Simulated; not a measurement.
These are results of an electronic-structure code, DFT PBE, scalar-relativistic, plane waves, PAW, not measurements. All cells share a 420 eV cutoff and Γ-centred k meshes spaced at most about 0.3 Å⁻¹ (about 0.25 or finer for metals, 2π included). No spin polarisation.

Temperature and zero-point effects are left out.

Two relaxed structures of SiSn7:

A.

```
Si Sn
1.0
     6.06760    0.00000    0.00000
     0.00000    6.06760    0.00000
     0.00000    0.00000    6.06760
Si Sn
1 7
Cartesian
  0.0000 0.0000 0.0000
  0.0000 3.0338 3.0338
  3.0338 0.0000 3.0338
  3.0338 3.0338 0.0000
  3.0338 0.0000 0.0000
  0.0000 3.0338 0.0000
  0.0000 0.0000 3.0338
  3.0338 3.0338 3.0338
```

B.

```
Si Sn
1.0
     6.41979    0.00000    0.00000
    -3.20989    5.55970    0.00000
     0.00000    0.00000    6.03666
Si Sn
1 7
Cartesian
  0.0000 0.0000 0.0000
  3.2099 0.0000 3.0183
  -1.6049 2.7799 3.0183
  1.6049 2.7799 3.0183
  0.0000 0.0000 3.0183
  3.2099 0.0000 0.0000
  -1.6049 2.7799 0.0000
  1.6049 2.7799 0.0000
```

Question: Which is lower in energy, and by how much?

Answer: B is lower, by 48 meV/atom. A has space group Pm-3m (No. 221), 27.9 Å³/atom and no gap on its mesh; B has space group P6/mmm (No. 191), 26.9 Å³/atom and no gap. Counting Sn atoms around Si (those within 1.25 times the shortest such distance or 1.15 times the sum of covalent radii, 1.27 where that leaves under three; the shortest distance is added where it exceeds 1.18 times the sum of covalent radii), A has Si 6 from 3.0 Å and B has Si 8 from 3.0 Å. The denser one is the lower, and pressure would at first widen the difference. Even the lower one lies +0.16 eV/atom against the reference forms of the elements (uncorrected), so neither is stable at this level. In A, Si has 6 Sn at 3.03 Å; Sn on a site of symmetry 4/mmm is surrounded by 6 Sn at 3.03 Å; around Sn on a second site of symmetry 4/mmm lie 2 Si at 3.03 Å and 4 Sn at 3.03 Å; 1 more site not described. In B, Si has 2 Sn at 3.02 Å and 6 Sn at 3.21 Å; Sn on a site of symmetry mmm has 2 Sn at 3.02 Å and 6 Sn at 3.21 Å; around Sn on a site of symmetry 6/mmm lie 2 Si at 3.02 Å and 6 Sn at 3.21 Å; 1 more site not described. Both come from invented guesses. The lowest form computed isn't among them: it has Si and Sn ordered on diamond sites, space group P-43m (No. 215), 34.4 Å³/atom and lies 96 meV/atom below the best shown.

Cells relaxed within their symmetry can be saddle points. Some types were kept out of the candidates beforehand, so the set may lack a known form.
